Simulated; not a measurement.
# LaF3 (P6_3/mmc): the equilibrium volume, part 2 of 2

At what volume is LaF3 (P6_3/mmc) free of pressure? This structure was made by substitution into a known type, so it needn't be the compound's stable form.

DFT PBE, scalar-relativistic, plane waves, PAW. The steps go on from the part before.

**4. Full relaxation**

input.yaml reads:

```yaml
crystal:
  lattice:
    - [4.1993815712, 2.9e-09, 0.0]
    - [-2.0996907881, 3.6367711194, 0.0]
    - [0.0, 0.0, 7.375671696]
  atoms:
    - { symbol: La, position: [0.3333333333, 0.6666666667, 0.25] }
    - { symbol: La, position: [0.6666666667, 0.3333333333, 0.75] }
    - { symbol: F, position: [0.0, 0.0, 0.25] }
    - { symbol: F, position: [0.0, 0.0, 0.75] }
    - { symbol: F, position: [0.3333333333, 0.6666666667, 0.5780348277] }
    - { symbol: F, position: [0.6666666667, 0.3333333333, 0.0780348277] }
    - { symbol: F, position: [0.6666666667, 0.3333333333, 0.4219651723] }
    - { symbol: F, position: [0.3333333333, 0.6666666667, 0.9219651723] }
basis:
  ecutwfc: 420
kpoints:
  mp_grid: { grid: [6, 6, 4] }
hamiltonian:
  xc: pbe
scf:
  occupations: { method: gaussian, width: 0.02 }
output:
  forces: true
  stress: true
  eigenvalues: true
  write_density: true
  write_potential: true
  elf: true
  volumetric_format: npy
relax:
  adjacent_minimum: "off"
  f_tol: 0.005
  max_steps: 80
  cell: { stress_tol: 0.05 }
```

Command:

```console
$ dft run input.yaml --threads 8 --pin off --max-ram 14336MiB --backend cpu --events-out ev --progress --plain --runs-dir out
```

What it wrote:

```text
Warning: RAYON_NUM_THREADS=8 ignored (pool sized by the plan → 8); use --threads N
Engine: dft, aarch64-unknown-linux-gnu
Pseudopotentials: kind: paw
Pseudopotential: La, paw, valence charge 11, recommended cutoff 420 eV (normal), La.paw
Pseudopotential: F, paw, valence charge 7, recommended cutoff 420 eV (normal), F.paw
Functional definition: PBE
  parameter kappa = 0.804
  parameter beta = 0.06672455060314922
  exchange = pbe_x(kappa = kappa, mu = beta*pi^2/3)
  correlation = pbe_c(beta = beta)
Crystal: 8 atoms, lattice volume = 112.643 Å³
Basis set: ecut = 420 eV, 2179 PW (Γ), exchange–correlation on 60×60×100 points (8 copies of the dense FFT grid, shifted against one another)
Bands: 40, of which v1, the nominal top of the filled ones, is band 32 counted from 1 (31 counted from 0)
Symmetry: 24 space group operations
Space group: P63/mmc (ITA 194), of the structure as read, at distance tolerance 4.8e-5 Å
k-points: 21 of 144
Non-local potential: La, projectors of the file, l = 0: 3, l = 1: 2, l = 2: 2, l = 3: 3
Non-local potential: F, projectors of the file, l = 0: 2, l = 1: 2, l = 2: 1
PAW form: soft (Blöchl's): semilocal exchange-correlation on the pseudo side does not see the compensation charge
PAW one-centre angular grid: La, 590 points (default); XC on 64 Gauss nodes
PAW one-centre angular grid: F, 110 points (default); XC on 64 Gauss nodes
Initial density: superposition of atomic densities (neutral atoms: chi_scale 0, normalization atom), corrected by the library's trained network
Initial wavefunctions: pseudopotential atomic-orbital guess
Functional: x = pbe(κ = 0.804, μ = 0.2195149727645171), c = pbe(β = 0.06672455060314922)
SCF iter   1: F=—  HF=-17366.704127 eV  |F-HF|=—  |Δ(HF+E_count)|=         —  Δρ=1.61e-3  dr2=1.60e-3  ethr=1.77e-3  ⟨swp⟩=4.0  Hψ=3187  notcnv=0
preconditioner: auto → Resta (q_TF=auto, 2.483 Å⁻¹)  ε∞=5.1  [insulator: Δε(μ)=5.828 eV  Ē_g=13.359 eV  σ=0.020 eV  W_gap=1.00  n_scr=34 (ndim 8)  ℏωp=27.1 eV  f_vac=0.061  D(μ)=0.00/eV (n_scr^D=0)  ε∞_Penn≈5.1]
SCF iter   2: F=—  HF=-17366.705911 eV  |F-HF|=—  |Δ(HF+E_count)|=   1.78e-3  Δρ=8.33e-4  dr2=3.06e-4  ethr=2.49e-6  ⟨swp⟩=2.2  Hψ=1848  notcnv=0
SCF iter   3: F=—  HF=-17366.706682 eV  |F-HF|=—  |Δ(HF+E_count)|=   7.71e-4  Δρ=3.35e-4  dr2=9.33e-5  ethr=4.78e-7  ⟨swp⟩=2.0  Hψ=1377  notcnv=0
SCF iter   4: F=—  HF=-17366.707425 eV  |F-HF|=—  |Δ(HF+E_count)|=   7.43e-4  Δρ=7.28e-5  dr2=5.70e-6  ethr=1.46e-7  ⟨swp⟩=2.0  Hψ=1510  notcnv=0
SCF iter   5: F=—  HF=-17366.707431 eV  |F-HF|=—  |Δ(HF+E_count)|=   5.74e-6  Δρ=4.34e-5  dr2=1.57e-6  ethr=8.91e-9  ⟨swp⟩=2.0  Hψ=1437  notcnv=0
SCF iter   6: F=—  HF=-17366.707431 eV  |F-HF|=—  |Δ(HF+E_count)|=  3.49e-10  Δρ=1.41e-5  dr2=1.54e-7  ethr=2.46e-9  ⟨swp⟩=2.0  Hψ=1457  notcnv=0
SCF iter   7: F=-17366.707431 eV  HF=-17366.707431 eV  |F-HF|=1.88e-8  |Δ(HF+E_count)|=   1.62e-7  Δρ=3.01e-6  dr2=1.57e-8  ethr=1.56e-10  ⟨swp⟩=9.6  Hψ=5924  notcnv=0
SCF 1 converged in 7 iterations: F = -17366.707431 eV  dr2 = 1.57e-8
relax step   1: F+E_penalty+E_count = -17366.70743098 eV  Δ(F+E_penalty+E_count) = +0.000e0 eV  max|allowed force component| = 2.967e-2 eV/Å  Δτ_max = 0.0000 Å  P = +0.121 GPa  Ω = 112.643 Å³  (7 SCF iters, dr2 threshold 1.00e-7 eV, accepted)
Crystal: 8 atoms, lattice volume = 112.820 Å³
Initial density: handed on by an earlier stage of this run
Initial wavefunctions: those handed on with the density
iter 1 solved again at ethr=1.36e-7 eV; its pass at ethr=3.10e-3 eV (dr2=8.70e-5 eV) is discarded
SCF iter   1: F=—  HF=-17366.706319 eV  |F-HF|=—  |Δ(HF+E_count)|=         —  Δρ=3.92e-4  dr2=8.55e-5  ethr=1.36e-7  ⟨swp⟩=2.3  Hψ=4440  notcnv=0
preconditioner: auto → Resta (q_TF=auto, 2.482 Å⁻¹)  ε∞=5.1  [insulator: Δε(μ)=5.810 eV  Ē_g=13.327 eV  σ=0.020 eV  W_gap=1.00  n_scr=34 (ndim 8)  ℏωp=27.1 eV  f_vac=0.060  D(μ)=0.00/eV (n_scr^D=0)  ε∞_Penn≈5.1]
SCF iter   2: F=—  HF=-17366.706901 eV  |F-HF|=—  |Δ(HF+E_count)|=   5.82e-4  Δρ=2.14e-4  dr2=2.40e-5  ethr=1.34e-7  ⟨swp⟩=2.0  Hψ=1283  notcnv=0
SCF iter   3: F=—  HF=-17366.706900 eV  |F-HF|=—  |Δ(HF+E_count)|=   8.93e-7  Δρ=7.29e-5  dr2=4.45e-6  ethr=3.74e-8  ⟨swp⟩=2.3  Hψ=1462  notcnv=0
SCF iter   4: F=—  HF=-17366.706899 eV  |F-HF|=—  |Δ(HF+E_count)|=   5.99e-7  Δρ=1.90e-5  dr2=4.00e-7  ethr=6.95e-9  ⟨swp⟩=2.0  Hψ=1466  notcnv=0
SCF iter   5: F=-17366.706899 eV  HF=-17366.706899 eV  |F-HF|=2.56e-8  |Δ(HF+E_count)|=   9.57e-8  Δρ=4.08e-6  dr2=2.46e-8  ethr=2.75e-10  ⟨swp⟩=10.0  Hψ=6199  notcnv=0
SCF 2 converged in 5 iterations: F = -17366.706899 eV  dr2 = 2.46e-8
relax step   2: F+E_penalty+E_count = -17366.70689928 eV  Δ(F+E_penalty+E_count) = +5.317e-4 eV  max|allowed force component| = 1.525e-2 eV/Å  Δτ_max = 0.0044 Å  P = -0.123 GPa  Ω = 112.820 Å³  energy of the carried Pulay correction = -6.919e-4 eV  (5 SCF iters, dr2 threshold 1.76e-7 eV, accepted)
Crystal: 8 atoms, lattice volume = 112.727 Å³
iter 1 solved again at ethr=2.55e-8 eV; its pass at ethr=3.10e-3 eV (dr2=1.63e-5 eV) is discarded
SCF iter   1: F=—  HF=-17366.706793 eV  |F-HF|=—  |Δ(HF+E_count)|=         —  Δρ=1.51e-4  dr2=1.55e-5  ethr=2.55e-8  ⟨swp⟩=3.4  Hψ=4639  notcnv=0
preconditioner: auto → Resta (q_TF=auto, 2.483 Å⁻¹)  ε∞=5.1  [insulator: Δε(μ)=5.804 eV  Ē_g=13.323 eV  σ=0.020 eV  W_gap=1.00  n_scr=34 (ndim 8)  ℏωp=27.1 eV  f_vac=0.060  D(μ)=0.00/eV (n_scr^D=0)  ε∞_Penn≈5.1]
SCF iter   2: F=—  HF=-17366.707383 eV  |F-HF|=—  |Δ(HF+E_count)|=   5.90e-4  Δρ=7.90e-5  dr2=3.93e-6  ethr=2.43e-8  ⟨swp⟩=2.1  Hψ=1495  notcnv=0
SCF iter   3: F=—  HF=-17366.707382 eV  |F-HF|=—  |Δ(HF+E_count)|=   8.05e-7  Δρ=3.33e-5  dr2=9.71e-7  ethr=6.14e-9  ⟨swp⟩=2.0  Hψ=1422  notcnv=0
SCF iter   4: F=—  HF=-17366.707382 eV  |F-HF|=—  |Δ(HF+E_count)|=   1.83e-7  Δρ=7.98e-6  dr2=8.99e-8  ethr=1.52e-9  ⟨swp⟩=2.0  Hψ=1380  notcnv=0
SCF iter   5: F=-17366.707382 eV  HF=-17366.707382 eV  |F-HF|=5.17e-9  |Δ(HF+E_count)|=   2.15e-8  Δρ=2.84e-6  dr2=8.59e-9  ethr=1.27e-10  ⟨swp⟩=9.5  Hψ=5863  notcnv=0
SCF 3 converged in 5 iterations: F = -17366.707382 eV  dr2 = 8.59e-9
relax step   3: F+E_penalty+E_count = -17366.70738174 eV  Δ(F+E_penalty+E_count) = -4.825e-4 eV  max|allowed force component| = 3.450e-4 eV/Å  Δτ_max = 0.0014 Å  P = -0.011 GPa  Ω = 112.727 Å³  energy of the carried Pulay correction = -3.266e-4 eV  (5 SCF iters, dr2 threshold 8.11e-8 eV, accepted)
Initial wavefunctions: pseudopotential atomic-orbital guess (no wavefunctions were taken with the density)
iter 1 solved again at ethr=8.80e-8 eV; its pass at ethr=3.10e-3 eV (dr2=5.63e-5 eV) is discarded
SCF iter   1: F=—  HF=-17366.707052 eV  |F-HF|=—  |Δ(HF+E_count)|=         —  Δρ=1.36e-5  dr2=6.96e-8  ethr=8.80e-8  ⟨swp⟩=4.0  Hψ=5916  notcnv=0
preconditioner: auto → Resta (q_TF=auto, 2.483 Å⁻¹)  ε∞=5.1  [insulator: Δε(μ)=5.808 eV  Ē_g=13.326 eV  σ=0.020 eV  W_gap=1.00  n_scr=34 (ndim 8)  ℏωp=27.1 eV  f_vac=0.060  D(μ)=0.00/eV (n_scr^D=0)  ε∞_Penn≈5.1]
SCF iter   2: F=—  HF=-17366.707646 eV  |F-HF|=—  |Δ(HF+E_count)|=   5.94e-4  Δρ=8.74e-6  dr2=3.56e-8  ethr=1.09e-10  ⟨swp⟩=3.0  Hψ=2169  notcnv=0
SCF iter   3: F=—  HF=-17366.707646 eV  |F-HF|=—  |Δ(HF+E_count)|=   1.12e-8  Δρ=4.89e-6  dr2=8.08e-9  ethr=5.56e-11  ⟨swp⟩=2.0  Hψ=1122  notcnv=0
SCF iter   4: F=—  HF=-17366.707646 eV  |F-HF|=—  |Δ(HF+E_count)|=   1.93e-8  Δρ=1.22e-6  dr2=1.02e-9  ethr=1.26e-11  ⟨swp⟩=2.0  Hψ=1428  notcnv=0
SCF iter   5: F=—  HF=-17366.707646 eV  |F-HF|=—  |Δ(HF+E_count)|=   1.78e-9  Δρ=3.74e-7  dr2=1.36e-10  ethr=1.59e-12  ⟨swp⟩=2.0  Hψ=1432  notcnv=0
SCF iter   6: F=—  HF=-17366.707646 eV  |F-HF|=—  |Δ(HF+E_count)|=  3.27e-11  Δρ=4.71e-7  dr2=1.06e-10  ethr=1.00e-12  ⟨swp⟩=6.0  Hψ=4088  notcnv=0
SCF iter   7: F=-17366.707646 eV  HF=-17366.707646 eV  |F-HF|=1.46e-11  |Δ(HF+E_count)|=  9.82e-11  Δρ=2.21e-7  dr2=2.25e-11  ethr=1.00e-12  ⟨swp⟩=4.9  Hψ=3964  notcnv=0
SCF 4 converged in 7 iterations: F = -17366.707646 eV  dr2 = 2.25e-11
relax step   4: F+E_penalty+E_count = -17366.70764614 eV  Δ(F+E_penalty+E_count) = -2.644e-4 eV  max|allowed force component| = 3.369e-4 eV/Å  Δτ_max = 0.0000 Å  P = -0.005 GPa  Ω = 112.727 Å³  stress off target by 2.84e-2 GPa  SCF on the basis re-selected at this cell (its energy is not comparable with the rows above)  (7 SCF iters)
basis re-selected at this cell: Δ(F+E_penalty+E_count) = -2.644e-4 eV, ΔP = +0.006 GPa vs the last step (what re-selecting the basis moved, of the pressure what is left beyond the Pulay correction that the steps carried, after the strain that the cell walked since its last selection, with what the two solves' SCF thresholds leave and, on support functions, any second-order correction that the steps lacked; it is no measure of the basis error at this ecutwfc). This SCF's stress stands 2.84e-2 GPa from its target on what of the cell is left free (relax.cell.stress_tol is 5.00e-2 GPa) and its largest allowed force component is 3.37e-4 eV/Å (relax.f_tol is 5.00e-3 eV/Å): within both
SCF converged after 7 iterations
Free energy (F): -17366.707646 eV
Harris-Foulkes:  -17366.707646 eV  (|F-HF|=1.46e-11)
Internal energy: -17366.707646 eV  (E = F + TS)
E sigma→0 (E₀):  -17366.707646 eV
Fermi energy:    8.766952 eV
--- Per-component energies (eV) ---
  E_band       = -185.773103
  E_kinetic    = 1621.771113
  E_local      = -3827.819291  (includes V_loc(G=0)·N_el)
  E_nonlocal   = 631.626543
  E_hartree    = 1412.334735
  E_xc         = -759.457399
  E_vxc        = -911.129444  (∫ρ·V_xc dr)
  E_paw        = -12036.481556  (= ΣΔE_a)
  E_vpaw       = -524.903892  (= ΣTr[D̂ρ^β])
  E_aug_tail   = 0.012311  (compensation charges beyond the density's cutoff)
  E_ewald      = -4408.694103
  E_smearing   = -0.000000  (= −TS)
  E_closure    = 0.000000  (closes the sum)
  Σ components = -17366.707646   (vs F -17366.707646, Δ=0.00e0)
--- Forces (eV/Å), atoms counted from 1 ---
  atom   1  La     0.00000000     0.00000000     0.00000000
  atom   2  La    -0.00000000    -0.00000000    -0.00000000
  atom   3  F      0.00000000     0.00000000    -0.00000000
  atom   4  F     -0.00000000    -0.00000000     0.00000000
  atom   5  F      0.00000000     0.00000000     0.00033690
  atom   6  F      0.00000000    -0.00000000     0.00033690
  atom   7  F     -0.00000000    -0.00000000    -0.00033690
  atom   8  F      0.00000000     0.00000000    -0.00033690
  max |Σ_I F_I| component: 6.94e-18 eV/Å
--- Stress (GPa, compression-positive) ---
       -0.021033      -0.000000      -0.000000
        0.000000      -0.021033      -0.000000
       -0.000000      -0.000000       0.028366
  P = ⅓ Tr σ = -0.0046 GPa (-0.046 kbar)
--- Band table (eV; the first three rows and the last of 21) ---
  k-point 0: bands = ["-23.1485", "-23.0678", "-14.6350", "-14.6059", "-14.3240", "-14.0715", "-13.7188", "-13.5534", "-6.6536", "-6.6536", "-6.6403", "-6.5824", "-6.5824", "-6.0818", "2.6755", "2.6755", "2.8524", "2.8524", "2.9966", "3.7599", "3.9592", "3.9592", "4.0319", "4.4055", "5.0050", "5.0050", "5.1631", "5.1631", "5.2151", "5.4861", "5.4861", "5.8629", "11.7618", "11.7618", "11.7732", "11.7732", "11.7816", "11.7816", "11.8224", "11.8267"]
  k-point 1: bands = ["-23.1369", "-23.0798", "-14.6394", "-14.6151", "-14.2848", "-14.1134", "-13.6861", "-13.5652", "-6.6432", "-6.6432", "-6.5929", "-6.5929", "-6.5753", "-6.1809", "2.6864", "2.6864", "2.8041", "2.8041", "3.2589", "3.9641", "4.1006", "4.1062", "4.1062", "4.3610", "4.7860", "4.7860", "4.9232", "5.2898", "5.2898", "5.4658", "5.4658", "5.5512", "11.7494", "11.7494", "11.7636", "11.7636", "11.8055", "11.8055", "11.8230", "11.8261"]
  k-point 2: bands = ["-23.1085", "-23.1085", "-14.6333", "-14.6333", "-14.2009", "-14.2009", "-13.6156", "-13.6156", "-6.6182", "-6.6182", "-6.6182", "-6.6182", "-6.3951", "-6.3951", "2.7283", "2.7283", "2.7283", "2.7283", "3.8509", "3.8509", "4.2864", "4.2864", "4.4365", "4.4365", "4.4365", "4.4365", "4.8868", "4.8868", "5.4028", "5.4028", "5.4028", "5.4028", "11.7498", "11.7498", "11.7498", "11.7498", "11.8246", "11.8246", "11.8294", "11.8294"]
  k-point 20: bands = ["-22.9932", "-22.9932", "-14.9465", "-14.9465", "-14.2311", "-14.2311", "-13.7709", "-13.7709", "-6.8925", "-6.8925", "-6.3281", "-6.3281", "-6.1644", "-6.1644", "2.9796", "2.9796", "3.1158", "3.1158", "4.0715", "4.0715", "4.3249", "4.3249", "4.4471", "4.4471", "4.6470", "4.6470", "4.9131", "4.9131", "5.1840", "5.1840", "5.5156", "5.5156", "11.6766", "11.6766", "11.7532", "11.7532", "11.7683", "11.7683", "11.8299", "11.8299"]
--- Relaxed structure (3 steps of the walk, 3 accepted, 1 SCFs on fresh bases) ---
  F+E_penalty+E_count = -17366.70764614 eV   max|allowed force component| = 3.369e-4 eV/Å   (the final SCF, on the basis selected at the relaxed cell)
  cell:  # Å, volume = 112.7265 Å³
    - [4.198790850896952, 2.8929689683106324e-9, 1.7444303404241995e-36]
    - [-2.0993954279538602, 3.636259540607955, 1.2724273653892364e-35]
    - [-2.757480040956142e-35, 2.757480040956142e-35, 7.38323973193812]
  atoms:
    - { symbol: La, position: [0.33333333333333337, 0.6666666666666666, 0.25000000000000006] }
    - { symbol: La, position: [0.6666666666666666, 0.3333333333333332, 0.7500000000000001] }
    - { symbol: F, position: [4.0104349828319464e-34, -1.3211702990639256e-34, 0.25000000000000006] }
    - { symbol: F, position: [-4.196617629011996e-34, 1.6797342626014549e-34, 0.7500000000000001] }
    - { symbol: F, position: [0.33333333333333337, 0.6666666666666666, 0.5784453453416604] }
    - { symbol: F, position: [0.6666666666666666, 0.3333333333333332, 0.07844534534166026] }
    - { symbol: F, position: [0.6666666666666666, 0.3333333333333332, 0.42155465465833986] }
    - { symbol: F, position: [0.33333333333333337, 0.6666666666666666, 0.92155465465834] }
```

Run time: 4.1 s. Hardware: 8 threads of Arm Neoverse V1, shared host; peak memory 0.6 GiB.

How the relaxation went:

| step | energy from step 1 (meV/atom) | largest force component (eV/Å) | pressure (GPa) | volume (Å³/atom) |
| --- | --- | --- | --- | --- |
| 1 | 0.0 | 0.030 | 0.12 | 14.080 |
| 2 | 0.1 | 0.015 | -0.12 | 14.103 |
| 3 | 0.0 | 0.000 | -0.01 | 14.091 |
| 4 | 0.0 | 0.000 | 0.00 | 14.091 |

Step 1 is the start. Step 4 repeats the geometry before it on a plane-wave basis chosen anew for the final cell, which leaves the energy as it was.

In short: volume 14.091 Å³/atom, pressure 0.00 GPa, mesh gap 5.81 eV.

**5. The volume search in one table**

```csv
step,level,mesh,relaxed,volume (Å³/atom),pressure (GPa)
2,PBE,6×6×4,nothing,13.834,3.15
3,PBE,6×6×4,all,14.080,0.12
4,PBE,6×6×4,all,14.091,0.00
```

The cell before and after:

| cell as typed | before | after | change |
| --- | --- | --- | --- |
| a (Å) | 4.162 | 4.199 | +0.9 % |
| b (Å) | 4.162 | 4.199 | +0.9 % |
| c (Å) | 7.378 | 7.383 | +0.1 % |
| volume (Å³/atom) | 13.834 | 14.091 | +1.9 % |
| shortest distance (Å) | 2.361 | 2.424 | +2.7 % |
| space group | P6_3/mmc | P6_3/mmc | same |

**6. What came out**

The summary covers parts 1 to 2. Changes of volume or cell count from the first structure of part 1.

```
         quantity                                                                       value
           volume                                                              14.091 Å³/atom
         pressure                                                                    0.00 GPa
conventional cell  a = 4.199 Å, b = 4.199 Å, c = 7.383 Å, α = 90.00°, β = 90.00°, γ = 120.00°
  gap on the mesh                                                                     5.81 eV
```

**Reading.** Over the 3 runs shown the cell moved from 13.83 to 14.09 Å³/atom, a change of +1.9 %, where the pressure is zero within 0.01 GPa.

The gaps are Kohn-Sham values of a semilocal functional, not quasiparticle or optical gaps. Such gaps usually fall short of the measured ones.
